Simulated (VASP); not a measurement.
# Hg (Im-3m) in VASP: notebook

The runs below take Hg through electric field gradients, with PBE.

All numbers are computed with VASP 6.6.1; they aren't measurements. Logs are shortened: lines on timing, memory, paths and dates and some standing lists are left out, and cuts for length are marked.

## Step 1: The undisturbed crystal

The structure is cubic, space group Im-3m (No. 229). The conventional cell has a = 3.892 Å, b = 3.892 Å, c = 3.892 Å, α = 90.00°, β = 90.00°, γ = 90.00°. Around Hg (site symmetry m-3m) lie 8 Hg at 3.37 Å.

## Step 2: Electric field gradients, PBE (xy shear strain of +4 %, crystal datasets)

Contents of INCAR:

```
SYSTEM = Hg
  ALGO = Fast
  EDIFF = 1E-8
  ENCUT = 520
  GGA = PE
  ISIF = 2
  ISMEAR = -1
  LASPH = .True.
  LCHARG = .False.
  LEFG = .True.
  LREAL = .False.
  LWAVE = .False.
  NBANDS = 12
  NELM = 100
  PREC = Accurate
  SIGMA = 0.05
```

Contents of KPOINTS:

```
k-points
0
Gamma
  16 16 16
  0 0 0
```

Contents of POSCAR:

```
Hg
1.0
   -1.9069389105      1.9069389105      1.9458560311
    1.9069389105     -1.9069389105      1.9458560311
    1.9847731517      1.9847731517     -1.9458560311
Hg
1
Direct
    0.0000000000      0.0000000000      0.0000000000
```

Potentials or basis: VASP PAW PBE potentials, release 64 (Hg).

Started as:

```bash
cat potpaw_PBE.64/Hg/POTCAR > POTCAR
mpirun -np 1 vasp_std > vasp.out
```

OUTCAR:

```text
SYSTEM = Hg
   EDIFF = 1E-8
   ENCUT = 520
   GGA = PE
   ISIF = 2
   ISMEAR = -1
   LASPH = .True.
   LREAL = .False.
   NELM = 100
   PREC = Accurate

 ion  position               nearest neighbor table
   1  0.000  0.000  0.000-

  LATTYP: Found a face centered orthorhombic cell.
 ALAT       =     3.8917120622
 B/A-ratio  =     1.3859292911
 C/A-ratio  =     1.4424978336

  Lattice vectors:

 A1 = (   3.8917120622,   0.0778342412,   0.0000000000)
 A2 = (   1.9847731517,   1.9847731517,   1.9458560311)
 A3 = (   1.9069389105,  -1.9069389105,   1.9458560311)

Analysis of symmetry for initial positions (statically):
=====================================================================
 Subroutine PRICEL returns:
 Original cell was already a primitive cell.

 Routine SETGRP: Setting up the symmetry group for a
 face centered orthorhombic supercell.

 Subroutine GETGRP returns: Found  8 space group operations
 (whereof  8 operations were pure point group operations)
 out of a pool of  8 trial point group operations.

The static configuration has the point symmetry D_2h.

Analysis of symmetry for dynamics (positions and initial velocities):
=====================================================================
 Subroutine PRICEL returns:
 Original cell was already a primitive cell.

 Routine SETGRP: Setting up the symmetry group for a
 face centered orthorhombic supercell.

 Subroutine GETGRP returns: Found  8 space group operations
 (whereof  8 operations were pure point group operations)
 out of a pool of  8 trial point group operations.

The dynamic configuration has the point symmetry D_2h.

 Subroutine INISYM returns: Found  8 space group operations
 (whereof  8 operations are pure point group operations),
 and found     1 'primitive' translations

----------------------------------------------------------------------------------------

                                     Primitive cell

  volume of cell :      29.4590

  direct lattice vectors                    reciprocal lattice vectors
    -1.906938911  1.906938911  1.945856031    -0.005141183  0.257059141  0.256956317
     1.906938911 -1.906938911  1.945856031     0.257059141 -0.005141183  0.256956317
     1.984773152  1.984773152 -1.945856031     0.251917958  0.251917958  0.000000000

  length of vectors
     3.325535703  3.325535703  3.415406948     0.363500183  0.363500183  0.356265793

  position of ions in fractional coordinates (direct lattice)
     0.000000000  0.000000000  0.000000000

  ion indices of the primitive-cell ions
   primitive index   ion index
                 1           1

----------------------------------------------------------------------------------------

 KPOINTS: k-points

Automatic generation of k-mesh.
 Grid dimensions read from file:
 generate k-points for:   16   16   16

 Generating k-lattice:

  Cartesian coordinates                     Fractional coordinates (reciprocal lattice)
    -0.000321324  0.016066196  0.016059770     0.062500000 -0.000000000  0.000000000
     0.016066196 -0.000321324  0.016059770    -0.000000000  0.062500000  0.000000000
     0.015744872  0.015744872  0.000000000     0.000000000  0.000000000  0.062500000

  Length of vectors
     0.022718761  0.022718761  0.022266612

  Shift w.r.t. Gamma in fractional coordinates (k-lattice)
     0.000000000  0.000000000  0.000000000

 Subroutine IBZKPT returns following result:
 ===========================================

 Found    621 irreducible k-points:

 Following reciprocal coordinates:
            Coordinates               Weight
  0.000000  0.000000  0.000000      1.000000
  0.062500  0.000000  0.000000      8.000000
  0.125000  0.000000  0.000000      8.000000
  0.187500  0.000000  0.000000      8.000000
  0.250000  0.000000  0.000000      8.000000
  0.312500  0.000000 -0.000000      8.000000
[... 16 lines left out ...]
 -0.125000  0.062500 -0.000000      8.000000
 -0.062500  0.062500  0.000000      2.000000
 [... further k-points ...]
   k-points           NKPTS =    621   k-points in BZ     NKDIM =    621   number of bands    NBANDS=     12
   number of dos      NEDOS =    301   number of ions     NIONS =      1
   total plane-waves  NPLWV =  21952
   dimension x,y,z NGX =    28 NGY =   28 NGZ =   28
   dimension x,y,z NGXF=    56 NGYF=   56 NGZF=   56
   ions per type =               1
   NGX,Y,Z   is equivalent  to a cutoff of  14.00, 14.00, 13.63 a.u.
   NGXF,Y,Z  is equivalent  to a cutoff of  27.99, 27.99, 27.26 a.u.
 SYSTEM =  Hg
   PREC   = accura    normal or accurate (medium, high low for compatibility)
   ISTART =      0    job   : 0-new  1-cont  2-samecut
   ICHARG =      2    charge: 1-file 2-atom 10-const
   ISPIN  =      1    spin polarized calculation?
   LNONCOLLINEAR =      F non collinear calculations
   LSORBIT =      F    spin-orbit coupling
   LASPH  =      T    aspherical Exc in radial PAW
   ENCUT  =  520.0 eV  38.22 Ry    6.18 a.u.   6.18  6.18  6.35*2*pi/ulx,y,z
   NELM   =    100;   NELMIN=  2; NELMDL= -5     # of ELM steps
   EDIFF  = 0.1E-07   stopping-criterion for ELM
   LREAL  =      F    real-space projection
   EDIFFG = 0.1E-06   stopping-criterion for IOM
   NSW    =      0    number of steps for IOM
   IBRION =     -1    ionic relax: 0-MD 1-quasi-New 2-CG
   NFREE  =      0    steps in history (QN), initial steepest desc. (CG)
   ISIF   =      2    stress and relaxation
   ISYM   =      2    0-nonsym 1-usesym 2-fastsym
   POTIM  = 0.5000    time-step for ionic-motion
   TEBEG  =    0.0;   TEEND  =   0.0 temperature during run
   PSTRESS=    0.0 pullay stress
   NELECT =      12.0000    total number of electrons
   NUPDOWN=      -1.0000    fix difference up-down
   EMIN   =  10.00;   EMAX   =-10.00  energy-range for DOS
   EFERMI =   0.00;   METHOD = LEGACY
   ISMEAR =    -1;   SIGMA  =   0.05  broadening in eV -4-tet -1-fermi 0-gaus
   EFERMI_NEDOS =   21; number of points for ismear=-14 and -15
   IALGO  =     68    algorithm
   IMIX   =      4    mixing-type and parameters
     AMIX     =   0.40;   BMIX     =  1.00
     AMIX_MAG =   1.60;   BMIX_MAG =  1.00
  volume/ion in A,a.u.               =      29.46       198.80
  Fermi-wavevector in a.u.,A,eV,Ry     =   1.213563  2.293302 20.037791  1.472736
  Thomas-Fermi vector in A             =   2.349011
   LORBIT       =      0    0 simple, 1 ext, 2 COOP (PROOUT), +10 PAW based schemes
   GGA     = PE    functional components
   LHFCALC =     F    Hartree Fock is set to
   AEXX    =    0.0000 exact exchange contribution
   IVDW    =     0    specifies the selected vdW correction
   LEPSILON=     F    determine dielectric tensor
   LRPA    =     F    only Hartree local field effects (RPA)
 non-spin polarized calculation
 RMM-DIIS sequential band-by-band and
  energy-cutoff  :      520.00
  volume of cell :       29.46
 maximum number of plane-waves:       812
 NGX is ok and might be reduce to    28
   NGX = 13   NGY = 13   NGZ = 13

 number of electron      12.0000000 magnetization

 Free energy of the ion-electron system (eV)
  ---------------------------------------------------
  ext. energy  EPLUGINS =         0.00000000
  ---------------------------------------------------
  free energy    TOTEN  =        -0.18034375 eV

  energy without entropy =       -0.17837794  energy(sigma->0) =       -0.17936085

 E-fermi :   1.1513     XC(G=0):  -9.6633

 val. band max:        1.1397979974   @ k =  -0.4375   0.4375   0.3750
 cond. band min:       1.1755397640   @ k =   0.4375   0.0000   0.0625
 fundamental gap:      0.0357417666
 Fermi energy:         1.1513390210

 k-point     1 :       0.0000    0.0000    0.0000
  band No.  band energies     occupation
      1      -6.2186      2.00000
      2      -5.3687      2.00000
      3      -5.2937      2.00000
      4      -5.2160      2.00000
      5      -4.7123      2.00000
      6      -4.7070      2.00000
      7      14.1133      0.00000
      8      14.6927      0.00000
      9      14.9107      0.00000
     10      15.5282      0.00000
     11      15.6362      0.00000
     12      16.1298      0.00000

 k-point     2 :       0.0625    0.0000    0.0000
  band No.  band energies     occupation
      1      -6.1316      2.00000
      2      -5.3602      2.00000
      3      -5.2831      2.00000
      4      -5.2059      2.00000
      5      -4.7231      2.00000
      6      -4.7080      2.00000
      7      13.5573      0.00000
      8      14.0001      0.00000
      9      14.6221      0.00000
     10      15.2634      0.00000
     11      15.6004      0.00000
     12      15.9678      0.00000

 k-point     3 :       0.1250    0.0000    0.0000
  band No.  band energies     occupation
      1      -5.8930      2.00000
      2      -5.3520      2.00000
      3      -5.2543      2.00000
      4      -5.1391      2.00000
      5      -4.7510      2.00000
      6      -4.7080      2.00000
      7      11.6218      0.00000
      8      13.1552      0.00000
      9      13.9503      0.00000
     10      14.8476      0.00000
     11      15.6777      0.00000
     12      15.8738      0.00000
[... 286 lines left out ...]
 k-point    23 :      -0.1250    0.0625   -0.0000
  band No.  band energies     occupation
      1      -5.9518      2.00000
      2      -5.3232      2.00000
      3      -5.2447      2.00000
      4      -5.2135      2.00000
      5      -4.7495      2.00000
      6      -4.7126      2.00000
      7      12.5814      0.00000
      8      13.5337      0.00000
      9      13.7706      0.00000
     10      14.9887      0.00000
     11      15.4438      0.00000
     12      15.8423      0.00000

 k-point    24 :      -0.0625    0.0625    0.0000
  band No.  band energies     occupation
      1      -6.1242      2.00000
      2      -5.3316      2.00000
      3      -5.2869      2.00000
      4      -5.2284      2.00000
      5      -4.7235      2.00000
      6      -4.7137      2.00000
      7      14.0256      0.00000
      8      14.1939      0.00000
      9      14.3233      0.00000
     10      15.3084      0.00000
     11      15.4459      0.00000
     12      15.5718      0.00000

 [... further k-points ...]

------------------------ aborting loop because EDIFF is reached ----------------------------------------

  FORCE on cell =-STRESS in cart. coord.  units (eV):
  Direction    XX          YY          ZZ          XY          YZ          ZX
  --------------------------------------------------------------------------------------
  -------------------------------------------------------------------------------------
  Total        0.0085956      0.0085956      0.0250406     -0.0246180      0.0000000      0.0000000
  in kB        0.4674879      0.4674879      1.3618744     -1.3388876      0.0000000      0.0000000
  external PRESSURE =       0.7656167 kB  Pullay stress =       0.0000000 kB

 VOLUME and BASIS-vectors are now :
 -----------------------------------------------------------------------------
  energy-cutoff  :      520.00
  volume of cell :       29.46
      direct lattice vectors                 reciprocal lattice vectors
    -1.906938911  1.906938911  1.945856031    -0.005141183  0.257059141  0.256956317
     1.906938911 -1.906938911  1.945856031     0.257059141 -0.005141183  0.256956317
     1.984773152  1.984773152 -1.945856031     0.251917958  0.251917958  0.000000000

 POSITION                                       TOTAL-FORCE (eV/Angst)
 -----------------------------------------------------------------------------------
      0.00000      0.00000      0.00000        -0.000000      0.000000      0.000000
 -----------------------------------------------------------------------------------
    total drift:                               -0.000000     -0.000000     -0.000000

  FREE ENERGIE OF THE ION-ELECTRON SYSTEM (eV)
  ---------------------------------------------------
  free  energy   TOTEN  =        -0.1803437524 eV

  energy  without entropy=       -0.1783779442  energy(sigma->0) =       -0.17936085

 Electric field gradients (V/A^2)
---------------------------------------------------------------------
 ion       V_xx      V_yy      V_zz      V_xy      V_xz      V_yz
---------------------------------------------------------------------
   1       0.622     0.622    -1.243    17.524    -0.000    -0.000
---------------------------------------------------------------------

 Electric field gradients after diagonalization (V/A^2)
 (convention: |V_zz| > |V_xx| > |V_yy|)
----------------------------------------------------------------------
 ion       V_xx      V_yy      V_zz     asymmetry (V_yy - V_xx)/ V_zz
----------------------------------------------------------------------
   1     -16.902    -1.243    18.145       0.863
----------------------------------------------------------------------

           NMR quadrupolar parameters

 Cq : quadrupolar parameter    Cq=e*Q*V_zz/h
 eta: asymmetry parameters     (V_yy - V_xx)/ V_zz
 Q  : nuclear electric quadrupole moment in mb (millibarn)
----------------------------------------------------------------------
 ion       Cq(MHz)       eta       Q (mb)
----------------------------------------------------------------------
   1       0.044       0.863       1.000
----------------------------------------------------------------------
```

Wall time 90 s (1 thread of Intel Xeon 6975P-C (Granite Rapids), shared host); peak memory 0.33 GiB.

What came out:

```
Free energy            : -0.1803 eV
Pressure               : 0.1 GPa
Band gap on the k mesh : none (metal or under the smearing width)
```

Stress tensor (GPa, compression positive):
```
 0.05 -0.13  0.00
-0.13  0.05  0.00
 0.00  0.00  0.14
```

Electric field gradients, principal values (V/Å²):
| atom | Vxx | Vyy | Vzz |
| --- | --- | --- | --- |
| 1 Hg | -1.243 | -16.902 | 18.145 |

Spin-orbit coupling is left out, which matters for the levels of Hg.

## Step 3: Electric field gradients, PBE (x and y stretched by -2 %, z held, crystal datasets)

Contents of INCAR:

```
SYSTEM = Hg
PREC = Accurate ; ENCUT = 520
EDIFF = 1E-8 ; ISMEAR = -1
SIGMA = 0.05 ; LREAL = .FALSE.
LASPH = .TRUE. ; NELM = 100
ALGO = Fast ; ISIF = 2
LWAVE = .FALSE. ; LCHARG = .FALSE.
GGA = PE ; LEFG = .TRUE.
NBANDS = 12
```

Contents of KPOINTS:

```
Automatic mesh
0
G
  16 16 16
  0 0 0
```

Edit POSCAR of step 2 so:

```diff
@@ -4,3 +4,3 @@
     1.9069389105     -1.9069389105      1.9458560311
-    1.9847731517      1.9847731517     -1.9458560311
+    1.9069389105      1.9069389105     -1.9458560311
 Hg
```

Potentials or basis: VASP PAW PBE potentials, release 64 (Hg).

Started as:

```bash
cat potpaw_PBE.64/Hg/POTCAR > POTCAR
mpirun -np 1 vasp_std > vasp.out
```

OUTCAR:

```text
SYSTEM = Hg
   PREC = Accurate
   ENCUT = 520
   EDIFF = 1E-8
   ISMEAR = -1
   LREAL = .FALSE.
   LASPH = .TRUE.
   NELM = 100
   ISIF = 2
   GGA = PE

 ion  position               nearest neighbor table
   1  0.000  0.000  0.000-

  LATTYP: Found a body centered tetragonal cell.
 ALAT       =     3.8138778210
 C/A-ratio  =     1.0204081633

  Lattice vectors:

 A1 = (  -1.9069389105,   1.9069389105,   1.9458560311)
 A2 = (   1.9069389105,  -1.9069389105,   1.9458560311)
 A3 = (   1.9069389105,   1.9069389105,  -1.9458560311)

Analysis of symmetry for initial positions (statically):
[... 565 lines left out ...]
    total drift:                               -0.000000     -0.000000     -0.000000

  FREE ENERGIE OF THE ION-ELECTRON SYSTEM (eV)
  ---------------------------------------------------
  free  energy   TOTEN  =        -0.1785728395 eV

  energy  without entropy=       -0.1764851437  energy(sigma->0) =       -0.17752899

 Electric field gradients (V/A^2)
---------------------------------------------------------------------
 ion       V_xx      V_yy      V_zz      V_xy      V_xz      V_yz
---------------------------------------------------------------------
   1       1.713     1.713    -3.425    -0.000    -0.000    -0.000
---------------------------------------------------------------------

 Electric field gradients after diagonalization (V/A^2)
 (convention: |V_zz| > |V_xx| > |V_yy|)
----------------------------------------------------------------------
 ion       V_xx      V_yy      V_zz     asymmetry (V_yy - V_xx)/ V_zz
----------------------------------------------------------------------
   1       1.713     1.712    -3.425       0.000
----------------------------------------------------------------------

           NMR quadrupolar parameters

 Cq : quadrupolar parameter    Cq=e*Q*V_zz/h
 eta: asymmetry parameters     (V_yy - V_xx)/ V_zz
 Q  : nuclear electric quadrupole moment in mb (millibarn)
----------------------------------------------------------------------
 ion       Cq(MHz)       eta       Q (mb)
----------------------------------------------------------------------
   1      -0.008       0.000       1.000
----------------------------------------------------------------------
```

OSZICAR:

```text
N       E                     dE             d eps       ncg     rms          rms(c)
DAV:   1     0.723568774871E+02    0.72357E+02   -0.64132E+03  8824   0.935E+02
DAV:   2     0.111757931818E+01   -0.71239E+02   -0.66640E+02  9256   0.221E+02
DAV:   3    -0.192734645111E+00   -0.13103E+01   -0.13096E+01  9720   0.333E+01
DAV:   4    -0.194036781989E+00   -0.13021E-02   -0.13021E-02  9296   0.112E+00
DAV:   5    -0.194038798160E+00   -0.20162E-05   -0.20161E-05  9652   0.421E-02    0.200E+00
RMM:   6    -0.179023189428E+00    0.15016E-01   -0.27725E-02  8419   0.158E+00    0.160E+00
RMM:   7    -0.178377270738E+00    0.64592E-03   -0.39890E-03  8750   0.511E-01    0.767E-01
RMM:   8    -0.178546397726E+00   -0.16913E-03   -0.62875E-04  8690   0.335E-01    0.418E-02
RMM:   9    -0.178568087133E+00   -0.21689E-04   -0.60659E-05  9372   0.740E-02    0.254E-02
RMM:  10    -0.178573012368E+00   -0.49252E-05   -0.17459E-05  8913   0.534E-02    0.598E-03
RMM:  11    -0.178572790971E+00    0.22140E-06   -0.13192E-06  9616   0.111E-02    0.242E-03
RMM:  12    -0.178572825420E+00   -0.34450E-07   -0.87956E-08  9527   0.350E-03    0.191E-04
RMM:  13    -0.178572838347E+00   -0.12927E-07   -0.66681E-09  6432   0.861E-04    0.156E-04
RMM:  14    -0.178572839468E+00   -0.11210E-08   -0.25710E-10  3692   0.155E-04
   1 F= -.17857284E+00 E0= -.17752899E+00  d E =-.208770E-02
```

stdout:

```text
POSCAR found type information on POSCAR Hg
 POSCAR found :  1 types and       1 ions
 scaLAPACK will be used
 LDA part: xc-table for (Slater+PW92), standard interpolation
 POSCAR, INCAR and KPOINTS ok, starting setup
 FFT: planning ... GRIDC
 FFT: planning ... GRID_SOFT
 FFT: planning ... GRID
 WAVECAR not read
 entering main loop
ion   1
```

It took 52 s on 1 thread of Intel Xeon 6975P-C (Granite Rapids), shared host; peak memory 0.24 GiB.

Results:

```
Free energy            : -0.1786 eV
Pressure               : 0.4 GPa
Band gap on the k mesh : none (metal or under the smearing width)
```

Levels at points of the mesh, in eV from the Fermi level:
| k point | band 4 | band 5 | band 6 | band 7 | band 8 | band 9 |
| --- | --- | --- | --- | --- | --- | --- |
| (0.00, 0.00, 0.00) | -6.49 | -5.92 | -5.87 | 13.89 | 14.04 | 14.04 |
| (0.50, 0.00, 0.00) | -5.87 | -5.45 | -1.60 | -0.63 | 8.67 | 9.72 |
| (0.50, 0.50, 0.00) | -5.86 | -5.44 | -1.49 | -0.56 | 8.37 | 9.38 |
| (0.50, 0.50, 0.50) | -5.55 | -5.55 | 2.02 | 3.57 | 3.97 | 3.97 |

Electric field gradients, principal values (V/Å²):
```tsv
atom	Vxx	Vyy	Vzz
1 Hg	1.712	1.713	-3.425
```
